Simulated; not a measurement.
## LiSi4: phonon heat capacity and phonon entropy against temperature

Results calculated with an electronic-structure code, not measured. Harmonic vibrational free energy, entropy and heat capacity at constant volume, per atom, from the force constants of a q mesh, imaginary modes left out; plane waves with PAW datasets, Gamma-centred k mesh.

Structure of every row (space group C2/m, No. 12):
```
CELL_PARAMETERS angstrom
4.15420 -3.08190 -0.05430
4.15420 3.08190 -0.05430
-1.48500 0.00000 3.47400
ATOMIC_POSITIONS crystal
Li 0.00000 0.00000 0.50000
Si 0.86003 0.47446 0.17565
Si 0.13997 0.52554 0.82435
Si 0.52554 0.13997 0.82435
Si 0.47446 0.86003 0.17565
```

Settings of every row: functional PBE; dispersion none; spin none; wave cutoff 420 eV; k mesh 8x8x10; occupations fermi dirac; smearing width 0.15 eV; pressure 0 GPa; phonon method linear response; q mesh 2x2x2.

Limits: coarse q mesh; levels loosely converged; metal sensitive to the k mesh; the cell comes from a prototype or a list of computed structures and needn't be the stable phase.

| row | temperature (K) | phonon heat capacity (kB/atom) | phonon entropy (kB/atom) | phonon free energy (meV/atom) |
| --- | --- | --- | --- | --- |
| 1 | 200 | 2.195 | 1.978 | 34.6 |
| 2 | 300 | 2.579 | 2.952 | 13.2 |
| 3 | 400 | 2.748 | 3.72 | -15.6 |
| 4 | 500 | 2.834 | 4.343 | -50.5 |
| 5 | 600 | 2.883 | 4.865 | -90.2 |
| 6 | 700 | 2.913 | 5.312 | -134.1 |
| 7 | 800 | 2.933 | 5.702 | -181.6 |
| 8 | 900 | ? | ? | ? |
| 9 | 1000 | 2.957 | 6.359 | -285.7 |

Question: what phonon heat capacity and phonon entropy should row 8 give?

Worked fit of phonon heat capacity. At high temperature a harmonic heat capacity falls short of its limit by a term in 1/T², so take t = (100 K / T)². The shown rows have t = 0.25, 0.11111, 0.0625, 0.04, 0.02778, 0.02041, 0.01562, 0.01. Least squares give phonon heat capacity = 2.9979 − 4.2379 × t + 4.108 × t² kB/atom; a straight line predicts inner rows, each left out in turn, worse (root mean square 0.023 against 0.0017 kB/atom). The rows lie off it by 0.000, 0.001, -0.001, -0.001, 0.000, 0.000, 0.000, 0.001. The constant, 2.9979 kB/atom, is to be held against the harmonic limit of 3 k_B an atom. The withheld row has t = 0.01235, so the fit gives 2.9979 − 4.2379 × (0.01235) + 4.108 × (0.01235)² = 2.946 kB/atom.

The calculation gave 2.947 kB/atom. The fit lies 0.001 kB/atom (0.13 % of the column's range) below it, one unit of the last digit.

Worked fit of phonon entropy. Entropy rises as the heat capacity times the change of ln T, so take t = ln(T / 300 K). The shown rows have t = -0.4055, 0, 0.2877, 0.5108, 0.6931, 0.8473, 0.9808, 1.204. Least squares give phonon entropy = 2.9721 + 2.567 × t + 0.21432 × t² kB/atom; a straight line predicts inner rows, each left out in turn, worse (root mean square 0.048 against 0.015 kB/atom). The rows lie off it by 0.012, -0.020, -0.008, 0.004, 0.011, 0.011, 0.006, -0.014 (root mean square 0.012 kB/atom), a smooth pattern that one more power would take up: the form is only approximate. The slope at t = 0, 2.57 kB/atom, estimates the heat capacity at 300 K. The withheld row has t = 1.0986, so the fit gives 2.9721 + 2.567 × (1.0986) + 0.21432 × (1.0986)² = 6.051 kB/atom.

The calculation gave 6.048 kB/atom. The fit lies 0.003 kB/atom (0.068 % of the column's range) above it; its largest miss of a shown row is 0.020 kB/atom.

The other values of row 8: phonon free energy -232.2 meV/atom.

Timing: the PBE phonon run behind this took 18 min (wall time) on one thread of Arm Neoverse V2, with a peak memory of 1.2 GiB. The command was `dft run input.yaml --threads 1 --pin off --max-ram 2560MiB --backend cpu --events-out ev --progress --plain --runs-dir out`. The host was shared, so the time is rough. The program was a development build.
